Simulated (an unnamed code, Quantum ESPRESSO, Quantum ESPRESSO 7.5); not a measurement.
# C chain with one B atom in line: ballistic transmission

How well does the junction conduct in the ballistic limit? It is: C chain with one B atom in line.

Main program and level: Quantum ESPRESSO 7.5; plane-wave DFT, PBE, GBRV ultrasoft pseudopotentials (cross-check by the unnamed code with PAW datasets).

**1. The starting structure**

The cell holds 13 atoms: 12 C and 1 B. Cell: a = 7.500 Å, b = 7.500 Å, c = 16.818 Å, α = 90.0°, β = 90.0°, γ = 90.0°. Regions: left lead, 6 atoms (6 C); channel, 1 atom (1 B); right lead, 6 atoms (6 C). Vacuum lies along a and b. The structure is stacked along c, and the current runs across the ab planes.

**2. Self-consistent run**

One periodic cell holds a stretch of lead, the junction and more lead; the atoms stay as built.

Input file scf.in:

```
&control
  prefix = 'scf'
  outdir = './out'
  pseudo_dir = './pseudo'
  calculation = 'scf'
  tprnfor = .true.
/
&system
  ibrav = 0
  nat = 13
  ntyp = 2
  ecutwfc = 34
  ecutrho = 170
  occupations = 'smearing'
  smearing = 'mv'
  degauss = 0.01
/
&electrons
  conv_thr = 1e-07
  mixing_beta = 0.25
  electron_maxstep = 120
  mixing_mode = 'local-TF'
/
ATOMIC_SPECIES
  C   12.0110  c_pbe_v1.2.uspp.F.UPF
  B   10.8100  b_pbe_v1.4.uspp.F.UPF
CELL_PARAMETERS angstrom
  7.50000000000000 0.00000000000000 0.00000000000000
  0.00000000000000 7.50000000000000 0.00000000000000
  0.00000000000000 0.00000000000000 16.81820000000000
ATOMIC_POSITIONS crystal
  C   0.500000000000 0.500000000000 0.000000000000
  C   0.500000000000 0.500000000000 0.076108025829
  C   0.500000000000 0.500000000000 0.152216051658
  C   0.500000000000 0.500000000000 0.228324077487
  C   0.500000000000 0.500000000000 0.304432103317
  C   0.500000000000 0.500000000000 0.380540129146
  B   0.500000000000 0.500000000000 0.461945987085
  C   0.500000000000 0.500000000000 0.543351845025
  C   0.500000000000 0.500000000000 0.619459870854
  C   0.500000000000 0.500000000000 0.695567896683
  C   0.500000000000 0.500000000000 0.771675922513
  C   0.500000000000 0.500000000000 0.847783948342
  C   0.500000000000 0.500000000000 0.923891974171
K_POINTS automatic
  1 1 3 0 0 0
```

On the command line:

```sh
$ OMP_NUM_THREADS=1 mpirun -n 2 pw.x -nk 1 -in scf.in > scf.out
```

The log of the run:

```text
Program PWSCF v.7.5 starts
[citation notice left out]

     Parallel version (MPI & OpenMP), running on       2 processor cores
     Number of MPI processes:                 2
     Threads/MPI process:                     1

     MPI processes distributed on     1 nodes
[...]
Current dimensions of program PWSCF are:
     Max number of different atomic species (ntypx) = 10
     Max number of k-points (npk) =  40000
     Max angular momentum in pseudopotentials (lmaxx) =  4
     Message from routine setup:
     using ibrav=0 with symmetry is DISCOURAGED, use correct ibrav instead

     R & G space division:  proc/nbgrp/npool/nimage =       2
     Subspace diagonalization in iterative solution of the eigenvalue problem:
     a serial algorithm will be used

     Parallelization info
     --------------------
     sticks:   dense  smooth     PW     G-vecs:    dense   smooth      PW
     Min        1354    1088    276               119478    85516   11050
     Max        1355    1089    277               119489    85521   11057
     Sum        2709    2177    553               238967   171037   22107

     Using Slab Decomposition

     bravais-lattice index     =            0
     lattice parameter (alat)  =      14.1729  a.u.
     unit-cell volume          =    6384.0847 (a.u.)^3
     number of atoms/cell      =           13
     number of atomic types    =            2
     number of electrons       =        51.00
     number of Kohn-Sham states=           31
     kinetic-energy cutoff     =      34.0000  Ry
     charge density cutoff     =     170.0000  Ry
     scf convergence threshold =      1.0E-07
     mixing beta               =       0.2500
     number of iterations used =            8  local-TF  mixing
     Exchange-correlation=  SLA  PW   PBX  PBC
                           (   1   4   3   4   0   0   0)

     celldm(1)=  14.172946  celldm(2)=   0.000000  celldm(3)=   0.000000
     celldm(4)=   0.000000  celldm(5)=   0.000000  celldm(6)=   0.000000

     crystal axes: (cart. coord. in units of alat)
               a(1) = (   1.000000   0.000000   0.000000 )
               a(2) = (   0.000000   1.000000   0.000000 )
               a(3) = (   0.000000   0.000000   2.242427 )

     reciprocal axes: (cart. coord. in units 2 pi/alat)
               b(1) = (  1.000000  0.000000  0.000000 )
               b(2) = (  0.000000  1.000000  0.000000 )
               b(3) = (  0.000000  0.000000  0.445945 )

     PseudoPot. # 1 for C  read from file:
     ./pseudo/c_pbe_v1.2.uspp.F.UPF
     Pseudo is Ultrasoft + core correction, Zval =  4.0
     Generated by new atomic code, or converted to UPF format
     Using radial grid of  721 points,  4 beta functions with:
                l(1) =   0
                l(2) =   0
                l(3) =   1
                l(4) =   1
     Q(r) pseudized with  8 coefficients,  rinner =    1.100   1.100   1.100

     PseudoPot. # 2 for B  read from file:
     ./pseudo/b_pbe_v1.4.uspp.F.UPF
     Pseudo is Ultrasoft + core correction, Zval =  3.0
     Generated by new atomic code, or converted to UPF format
     Using radial grid of  781 points,  4 beta functions with:
                l(1) =   0
                l(2) =   0
                l(3) =   1
                l(4) =   1
     Q(r) pseudized with  8 coefficients,  rinner =    1.100   1.100   1.100

     atomic species   valence    mass     pseudopotential
     C                 4.00    12.01100     C ( 1.00)
     B                 3.00    10.81000     B ( 1.00)

      8 Sym. Ops. (no inversion) found

   Cartesian axes

     site n.     atom                  positions (alat units)
         1        C      tau(   1) = (   0.5000000   0.5000000   0.0000000  )
         2        C      tau(   2) = (   0.5000000   0.5000000   0.1706667  )
         3        C      tau(   3) = (   0.5000000   0.5000000   0.3413333  )
         4        C      tau(   4) = (   0.5000000   0.5000000   0.5120000  )
         5        C      tau(   5) = (   0.5000000   0.5000000   0.6826667  )
         6        C      tau(   6) = (   0.5000000   0.5000000   0.8533333  )
         7        B      tau(   7) = (   0.5000000   0.5000000   1.0358800  )
         8        C      tau(   8) = (   0.5000000   0.5000000   1.2184267  )
         9        C      tau(   9) = (   0.5000000   0.5000000   1.3890933  )
        10        C      tau(  10) = (   0.5000000   0.5000000   1.5597600  )
        11        C      tau(  11) = (   0.5000000   0.5000000   1.7304267  )
        12        C      tau(  12) = (   0.5000000   0.5000000   1.9010933  )
        13        C      tau(  13) = (   0.5000000   0.5000000   2.0717600  )

     number of k points=     2  Marzari-Vanderbilt smearing, width (Ry)=  0.0100
                       cart. coord. in units 2pi/alat
        k(    1) = (   0.0000000   0.0000000   0.0000000), wk =   0.6666667
        k(    2) = (   0.0000000   0.0000000   0.1486485), wk =   1.3333333

     Dense  grid:   238967 G-vectors     FFT dimensions: (  60,  60, 135)

     Smooth grid:   171037 G-vectors     FFT dimensions: (  54,  54, 120)

     Estimated max dynamical RAM per process >     243.89 MB

     Estimated total dynamical RAM >     487.79 MB

     Initial potential from superposition of free atoms

     starting charge      50.9992, renormalised to      51.0000

     negative rho (up, down):  7.453E-06 0.000E+00
     Starting wfcs are   52 randomized atomic wfcs

     total cpu time spent up to now is        2.3 secs

     per-process dynamical memory:    99.0 Mb

     Self-consistent Calculation

     iteration #  1     ecut=    34.00 Ry     beta= 0.25
     Davidson diagonalization with overlap
     ethr =  1.00E-02,  avg # of iterations =  2.0

     total cpu time spent up to now is        7.1 secs

     total energy              =    -143.91275206 Ry
     estimated scf accuracy    <       1.80026609 Ry

     iteration #  2     ecut=    34.00 Ry     beta= 0.25
[...]
total energy              =    -143.15471819 Ry
     estimated scf accuracy    <       1.30627984 Ry

     iteration #  3     ecut=    34.00 Ry     beta= 0.25
[...]
total energy              =    -143.37685416 Ry
     estimated scf accuracy    <       0.10441591 Ry

     iteration #  4     ecut=    34.00 Ry     beta= 0.25
[...]
total energy              =    -143.33300712 Ry
     estimated scf accuracy    <       0.08441987 Ry

     iteration #  5     ecut=    34.00 Ry     beta= 0.25
[...]
total energy              =    -143.34291855 Ry
     estimated scf accuracy    <       0.03528561 Ry

     iteration #  6     ecut=    34.00 Ry     beta= 0.25
[...]
total energy              =    -143.33789807 Ry
     estimated scf accuracy    <       0.02936648 Ry

     iteration #  7     ecut=    34.00 Ry     beta= 0.25
[...]
total energy              =    -143.34275405 Ry
     estimated scf accuracy    <       0.00309601 Ry

     iteration #  8     ecut=    34.00 Ry     beta= 0.25
[...]
negative rho (up, down):  2.155E-03 0.000E+00

[...]
total energy              =    -143.34261223 Ry
     estimated scf accuracy    <       0.00387743 Ry

     iteration #  9     ecut=    34.00 Ry     beta= 0.25
[...]
negative rho (up, down):  3.704E-03 0.000E+00

[...]
total energy              =    -143.34396217 Ry
     estimated scf accuracy    <       0.00047249 Ry

     iteration # 10     ecut=    34.00 Ry     beta= 0.25
[...]
negative rho (up, down):  1.163E-03 0.000E+00

[...]
total energy              =    -143.34377563 Ry
     estimated scf accuracy    <       0.00118425 Ry

     iteration # 11     ecut=    34.00 Ry     beta= 0.25
[...]
negative rho (up, down):  8.137E-04 0.000E+00

[...]
total energy              =    -143.34384868 Ry
     estimated scf accuracy    <       0.00014618 Ry

     iteration # 12     ecut=    34.00 Ry     beta= 0.25
[...]
negative rho (up, down):  6.349E-04 0.000E+00

[...]
total energy              =    -143.34388480 Ry
     estimated scf accuracy    <       0.00001123 Ry

     iteration # 13     ecut=    34.00 Ry     beta= 0.25
[...]
negative rho (up, down):  8.611E-04 0.000E+00

[...]
total energy              =    -143.34389644 Ry
     estimated scf accuracy    <       0.00002686 Ry

     iteration # 14     ecut=    34.00 Ry     beta= 0.25
[...]
negative rho (up, down):  1.116E-03 0.000E+00

[...]
total energy              =    -143.34389363 Ry
     estimated scf accuracy    <       0.00000823 Ry

     iteration # 15     ecut=    34.00 Ry     beta= 0.25
[...]
negative rho (up, down):  1.034E-03 0.000E+00

[...]
total energy              =    -143.34389572 Ry
     estimated scf accuracy    <       0.00000080 Ry

     iteration # 16     ecut=    34.00 Ry     beta= 0.25
[...]
negative rho (up, down):  1.086E-03 0.000E+00

[...]
total energy              =    -143.34389588 Ry
     estimated scf accuracy    <       0.00000041 Ry

     iteration # 17     ecut=    34.00 Ry     beta= 0.25
[...]
negative rho (up, down):  9.198E-04 0.000E+00

[...]
total energy              =    -143.34389601 Ry
     estimated scf accuracy    <       0.00000013 Ry

     iteration # 18     ecut=    34.00 Ry     beta= 0.25
[...]
negative rho (up, down):  8.966E-04 0.000E+00

[...]
total energy              =    -143.34389612 Ry
     estimated scf accuracy    <       0.00000013 Ry

     iteration # 19     ecut=    34.00 Ry     beta= 0.25
[...]
negative rho (up, down):  9.079E-04 0.000E+00

[...]
End of self-consistent calculation

          k = 0.0000 0.0000 0.0000 ( 21379 PWs)   bands (ev):

   -20.0768 -19.7976 -19.3826 -18.7987 -18.1529 -17.2598 -16.5845 -15.5607
   -14.8331 -13.8366 -13.3186 -12.5080 -11.2947  -9.1122  -9.1122  -8.6656
    -8.6656  -8.1685  -8.1685  -7.0639  -7.0639  -6.5099  -6.5099  -4.4996
    -4.4996  -4.1052  -4.1052  -1.1276  -1.1276  -0.7913  -0.7913

          k = 0.0000 0.0000 0.1486 ( 21379 PWs)   bands (ev):

   -20.0758 -19.8020 -19.3713 -18.8215 -18.1142 -17.3284 -16.4874 -15.6791
   -14.7036 -13.9601 -13.2414 -12.5261 -11.2935  -9.1010  -9.1010  -8.7200
    -8.7200  -8.0378  -8.0378  -7.3453  -7.3453  -6.0937  -6.0937  -5.1761
    -5.1761  -3.2996  -3.2996  -2.1468  -2.1468   0.3158   0.3158

     the Fermi energy is    -4.0405 ev

!    total energy              =    -143.34389618 Ry
     estimated scf accuracy    <          4.8E-09 Ry
     smearing contrib. (-TS)   =      -0.00115596 Ry
     internal energy E=F+TS    =    -143.34274022 Ry

     The total energy is F=E-TS. E is the sum of the following terms:
     one-electron contribution =    -317.34736054 Ry
     hartree contribution      =     164.62347601 Ry
     xc contribution           =     -45.34309964 Ry
     ewald contribution        =      54.72424395 Ry

     convergence has been achieved in  19 iterations

     negative rho (up, down):  9.079E-04 0.000E+00

     Forces acting on atoms (cartesian axes, Ry/au):

     atom    1 type  1   force =     0.00000000    0.00000000    0.03404349
     atom    2 type  1   force =     0.00000000    0.00000000   -0.03628613
     atom    3 type  1   force =     0.00000000    0.00000000    0.04150210
     atom    4 type  1   force =     0.00000000    0.00000000   -0.05402453
     atom    5 type  1   force =     0.00000000    0.00000000    0.05992630
     atom    6 type  1   force =     0.00000000    0.00000000   -0.08179897
     atom    7 type  2   force =     0.00000000    0.00000000    0.00000394
     atom    8 type  1   force =     0.00000000    0.00000000    0.08161303
     atom    9 type  1   force =     0.00000000    0.00000000   -0.05988184
     atom   10 type  1   force =     0.00000000    0.00000000    0.05423457
     atom   11 type  1   force =     0.00000000    0.00000000   -0.04156946
     atom   12 type  1   force =     0.00000000    0.00000000    0.03613624
     atom   13 type  1   force =     0.00000000    0.00000000   -0.03389875

     Total force =     0.186467     Total SCF correction =     0.000089

[...]
=------------------------------------------------------------------------------=
   JOB DONE.
=------------------------------------------------------------------------------=
```

Run time: 79 s. Hardware: 2 MPI ranks of Arm Neoverse N1, shared host; peak memory 0.5 GiB.

Read from the output:

```
free energy  : -1950.2931 eV
Fermi energy : -4.040 eV
```

The program's own clock; routines nest. Time by routine:

```
     routine  wall time (s)  calls
       PWSCF           78.8      1
   electrons           75.5      1
     c_bands          37.74     19
     cegterg          36.96     38
       h_psi          30.51    118
        fftw           28.7   7184
    vloc_psi          25.92    118
     mix_rho          17.87     19
    sum_band          11.84     19
        ffts          10.67   1765
        newd           5.11     20
      calbec           3.33    164
    v_of_rho           3.04     20
h_psi:calbec           2.28    118
```

The run needed 19 iterations to bring the estimated error under 1e-07 Ry; the largest force on any atom, held or free, is 2.10 eV/Å.

(Continued in part 2 of 5.)

[Logs are printed without paths, hosts, clocks, repeated set-up lines and the standing remarks that a program may print on its own settings, such as how far it seeks lower states.]

[Hosts, paths, dates, database ids (printed as entryN), source tags and the programs' standing remarks are cut or masked in the printed files.]

[Maps of the electrostatic potential energy from the unnamed code leave out the sawtooth potential of an applied field or a dipole correction, so their vacuum need not be flat; planar profiles and work functions include it.]
